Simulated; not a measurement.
An input:

```yaml
crystal:
  lattice:
    - [0.0, 3.5639693018, 3.5639693018]
    - [3.5639693018, 0.0, 3.5639693018]
    - [3.5639693018, 3.5639693018, 0.0]
  atoms:
    - { symbol: Mg, position: [0.125, 0.125, 0.125] }
    - { symbol: Mg, position: [0.875, 0.875, 0.875] }
hamiltonian:
  xc: pbe
  pseudopotentials:
    kind: paw
    paw:
      Mg: "pseudopotentials/Mg.paw"
basis:
  ecutwfc: 420
  fft_grid_basis: typed
kpoints:
  mp_grid: { grid: [9, 9, 9], shift: [0, 0, 0] }
magnetization:
  spin_polarized: false
scf:
  occupations: { method: fermi_dirac, width: 0.1 }
  lower_state_search: "off"
output:
  stress: true
  write_density: true
  write_potential: true
  elf: true
  volumetric_format: npy
```

Terminal output

```
Engine: dft, x86_64-unknown-linux-gnu
Pseudopotentials: kind: paw
Pseudopotential: Mg, paw, valence charge 10, recommended cutoff 420 eV (normal) 
Functional definition: PBE
  parameter kappa = 0.804
  parameter beta = 0.06672455060314922
  exchange = pbe_x(kappa = kappa, mu = beta*pi^2/3)
  correlation = pbe_c(beta = beta)
Crystal: 2 atoms, lattice volume = 90.538 Å³
Basis set: ecut = 420 eV, 1807 PW (Γ)
Bands: 14, of which v1, the nominal top of the filled ones, is band 10 counted from 1 (9 counted from 0)
Symmetry: 48 space group operations
Space group: Fd-3m (ITA 227), of the structure as read, at distance tolerance 4.5e-5 Å
k-points: 35 of 729
Non-local potential: Mg, projectors of the file, l = 0: 3, l = 1: 2, l = 2: 1
PAW form: soft (Blöchl's): semilocal exchange-correlation on the pseudo side does not see the compensation charge
PAW one-centre angular grid: Mg, 110 points (default); XC on 64 Gauss nodes
Initial density: superposition of atomic densities (neutral atoms: chi_scale 0, normalization atom), corrected by the library's trained network
Initial wavefunctions: pseudopotential atomic-orbital guess
Functional: x = pbe(κ = 0.804, μ = 0.2195149727645171), c = pbe(β = 0.06672455060314922)
SCF iter   1: F=—  HF=-3846.056844 eV  |F-HF|=—  |Δ(HF+E_count)|=         —  Δρ=7.48e-4  dr2=8.94e-4  ethr=1.77e-3  ⟨swp⟩=5.6  Hψ=2648  notcnv=0
SCF iter   2: F=—  HF=-3846.056977 eV  |F-HF|=—  |Δ(HF+E_count)|=   1.33e-4  Δρ=2.83e-4  dr2=1.10e-4  ethr=4.47e-6  ⟨swp⟩=2.7  Hψ=1114  notcnv=0
SCF iter   3: F=—  HF=-3846.057008 eV  |F-HF|=—  |Δ(HF+E_count)|=   3.13e-5  Δρ=1.88e-4  dr2=1.54e-5  ethr=5.50e-7  ⟨swp⟩=2.0  Hψ=839  notcnv=0
SCF iter   4: F=—  HF=-3846.056995 eV  |F-HF|=—  |Δ(HF+E_count)|=   1.33e-5  Δρ=2.45e-5  dr2=1.22e-6  ethr=7.71e-8  ⟨swp⟩=2.0  Hψ=769  notcnv=0
iter 5 did not close the SCF: its close was put off for the readings that it lacked (scf_convergence_deferred on its scf_iter line)
SCF iter   5: F=-3846.056996 eV  HF=-3846.056996 eV  |F-HF|=7.06e-8  |Δ(HF+E_count)|=   1.01e-6  Δρ=8.39e-6  dr2=4.42e-8  ethr=6.09e-9  ⟨swp⟩=2.0  Hψ=562  notcnv=0
SCF iter   6: F=-3846.056996 eV  HF=-3846.056996 eV  |F-HF|=2.31e-9  |Δ(HF+E_count)|=   8.63e-8  Δρ=9.14e-7  dr2=7.78e-10  ethr=2.21e-10  ⟨swp⟩=5.2  Hψ=2401  notcnv=0
SCF 1 converged in 6 iterations: F = -3846.056996 eV  dr2 = 7.78e-10
SCF converged after 6 iterations
Free energy (F): -3846.056996 eV
Harris-Foulkes:  -3846.056996 eV  (|F-HF|=2.31e-9)
Internal energy: -3846.010876 eV  (E = F + TS)
E sigma→0 (E₀):  -3846.033936 eV
Entropy (-TS):   -0.046120 eV (-23.060 meV/atom)
Fermi energy:    1.327634 eV
--- Per-component energies (eV) ---
  E_band       = -806.633147
  E_kinetic    = 146.098949
  E_local      = -3896.463380  (includes V_loc(G=0)·N_el)
  E_nonlocal   = 193.047664
  E_hartree    = 1439.612061
  E_xc         = -53.668756
  E_vxc        = -69.121899  (∫ρ·V_xc dr)
  E_paw        = -586.412797  (= ΣΔE_a)
  E_vpaw       = -59.419650  (= ΣTr[D̂ρ^β])
  E_aug_tail   = -0.000006  (compensation charges beyond the density's cutoff)
  E_ewald      = -1088.224610
  E_smearing   = -0.046120  (= −TS)
  E_closure    = -0.000000  (closes the sum)
  Σ components = -3846.056996   (vs F -3846.056996, Δ=0.00e0)
--- Stress (GPa, compression-positive) ---
       -0.960576      -0.000000      -0.000000
        0.000000      -0.960576      -0.000000
        0.000000      -0.000000      -0.960576
  P = ⅓ Tr σ = -0.9606 GPa (-9.606 kbar)
--- Band table (eV; the first three rows and the last of 35) ---
  k-point 0: bands = ["-75.1637", "-75.1606", "-41.9276", "-41.9276", "-41.9276", "-41.9148", "-41.9148", "-41.9148", "-3.3294", "4.2184", "4.2184", "4.2184", "5.2942", "5.2942"]
  k-point 1: bands = ["-75.1636", "-75.1607", "-41.9277", "-41.9277", "-41.9275", "-41.9149", "-41.9146", "-41.9146", "-3.2281", "3.2565", "4.0261", "4.0261", "5.3195", "5.5619"]
  k-point 2: bands = ["-75.1634", "-75.1609", "-41.9280", "-41.9280", "-41.9272", "-41.9152", "-41.9143", "-41.9143", "-2.9286", "1.8948", "3.7366", "3.7366", "5.0441", "5.8431"]
  k-point 34: bands = ["-75.1623", "-75.1619", "-41.9297", "-41.9295", "-41.9223", "-41.9201", "-41.9129", "-41.9127", "-0.9329", "-0.2012", "1.2155", "1.6530", "5.8425", "5.8916"]
```

Launched by

```sh
dft run input.yaml --threads 1 --pin off --max-ram 3584MiB --backend cpu --events-out ev --progress --plain --runs-dir out
```

On 1 thread of Intel(R) Xeon(R) Platinum 8259CL CPU @ 2.50GHz (Skylake/Cascade Lake) (shared host) this took about 4.7 s of wall time and 4.7 s of CPU time.
